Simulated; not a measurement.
## Polymorphs of Hf2ZrSe6

Method: DFT PBE, scalar-relativistic, plane waves, PAW. Settings: cutoff 420 eV, Γ-centred meshes spaced at most about 0.3 Å⁻¹ (2π included), Gaussian smearing. No spin polarisation.

The zero of energy is the elements' standard structures at the same level; no fitted shifts are applied.

Temperature and zero-point effects are left out. Only the structures computed here compete, so a lower one can exist. Weakly bound directions are ill-defined at this level, which has no dispersion term (P-3m1, R-3, P-31m), and this can change margins and order among such cells. Spin–orbit coupling, which can matter for Hf, is left out. Kohn–Sham gaps at this level usually fall short of measured ones. The reference form of Se is held partly by dispersion forces, which this level lacks.

Invented guesses were relaxed alike, and ends that match in structure were merged. ΔE counts from the first row. Coordination counts Se atoms around Hf and Zr (those within 1.25 times the shortest such distance or 1.15 times the sum of covalent radii, 1.27 where that leaves under three). The ends were matched against large subsets of the Crystallography Open Database and the Materials Project, so a missing match doesn't prove that a structure is unreported.

```tsv
#	reached from	type and space group	atoms	Å³/atom	coordination	ΔE (meV/atom)	gap on mesh (eV)	in databases
1	Zr and Hf ordered on cadmium iodide sites	P-3m1 (No. 164)	9	28.9	Hf 6, Zr 6	0	0.43	no match
2	Zr and Hf ordered on cadmium iodide sites	R-3 (No. 148)	9	28.9	Hf 6, Zr 6	0	0.50	no match
3	Zr and Hf ordered on cadmium iodide sites	P-31m (No. 162)	9	28.9	Hf 6, Zr 6	0	0.50	no match
```

The first two are tied within the noise. The first: Space group P-3m1 (No. 164), trigonal, a = 3.781 Å, c = 20.990 Å. Around Zr lie 6 Se at 2.70 Å; Hf has 6 Se at 2.69 Å; Se on its first site is surrounded by 3 Hf at 2.69 Å; Se on its second site has 3 Hf at 2.69 Å; around Se on its third site lie 3 Zr at 2.70 Å. Its energy over the elements is −1.348 eV/atom. Whether it is stable depends on the other phases of the system, which aren't compared here. An observed structure of this formula, if there is one, may be missing.

```cif
data_structure
_symmetry_space_group_name_H-M 'P-3m1'
_symmetry_Int_Tables_number 164
_cell_length_a 3.7814
_cell_length_b 3.7814
_cell_length_c 20.9901
_cell_angle_alpha 90.000
_cell_angle_beta 90.000
_cell_angle_gamma 120.000
_cell_volume 259.92
loop_
_atom_site_label
_atom_site_type_symbol
_atom_site_symmetry_multiplicity
_atom_site_Wyckoff_symbol
_atom_site_fract_x
_atom_site_fract_y
_atom_site_fract_z
_atom_site_occupancy
Zr1 Zr 1 a 0.00000 0.00000 0.00000 1
Hf1 Hf 2 c 0.00000 0.00000 0.33210 1
Se1 Se 2 d 0.66667 0.33333 0.25718 1
Se2 Se 2 d 0.66667 0.33333 0.59299 1
Se3 Se 2 d 0.66667 0.33333 0.92421 1
```

The second: Space group R-3 (No. 148), trigonal, a = 6.550 Å, c = 20.992 Å. Around Zr lie 6 Se at 2.71 Å and 6 Hf at 3.78 Å; Hf is surrounded by 6 Se at 2.69 Å, 3 Zr at 3.78 Å and 3 Hf at 3.78 Å; around Se lie 2 Hf at 2.69 Å and 1 Zr at 2.71 Å. Counting Se atoms around Hf and Zr, the first and the second both have Hf 6, Zr 6. Cells relaxed within their symmetry can be saddle points.
